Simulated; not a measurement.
# SnGe: the cost of one run

Computed with an electronic-structure code (DFT PBE, scalar-relativistic, plane waves, PAW, unless a step's input says otherwise).

## 1. The starting structure

The structure is cubic, space group Fm-3m (No. 225). Conventional cell: a = 6.100 Å, b = 6.100 Å, c = 6.100 Å, α = 90.00°, β = 90.00°, γ = 90.00°. Sn (site symmetry m-3m) has 6 Ge at 3.05 Å as nearest neighbours. Around Ge (site symmetry m-3m) lie 6 Sn at 3.05 Å.

As a file:

```
CELL_PARAMETERS angstrom
0.00000 3.05000 3.05000
3.05000 0.00000 3.05000
3.05000 3.05000 0.00000
ATOMIC_POSITIONS crystal
Sn 0.00000 0.00000 0.00000
Ge 0.50000 0.50000 0.50000
```

The cell was made up by rule, so the compound may not exist in this form.

The cell is the ideal cubic rocksalt prototype; whether it is the stable structure of this composition wasn't checked.

## 2. Seeking zero pressure, try 1

Input file input.yaml:

```yaml
crystal:
  lattice:
    - [0.0, 3.05, 3.05]
    - [3.05, 0.0, 3.05]
    - [3.05, 3.05, 0.0]
  atoms:
    - { symbol: Sn, position: [0.0, 0.0, 0.0] }
    - { symbol: Ge, position: [0.5, 0.5, 0.5] }
basis:
  ecutwfc: 420
kpoints:
  mp_grid: { grid: [6, 6, 6] }
hamiltonian:
  xc: pbe
scf:
  occupations: { method: gaussian, width: 0.05 }
output:
  forces: true
  stress: true
  eigenvalues: true
```

The run is started by

```console
> dft run input.yaml --threads 1 --pin off --max-ram 1228MiB --backend cpu --events-out ev --progress --plain --runs-dir out
```

Q: Estimate wall time and peak memory on 1 thread of Arm Neoverse N1, shared host.

About 2.2 s, with a peak of 0.36 GiB.
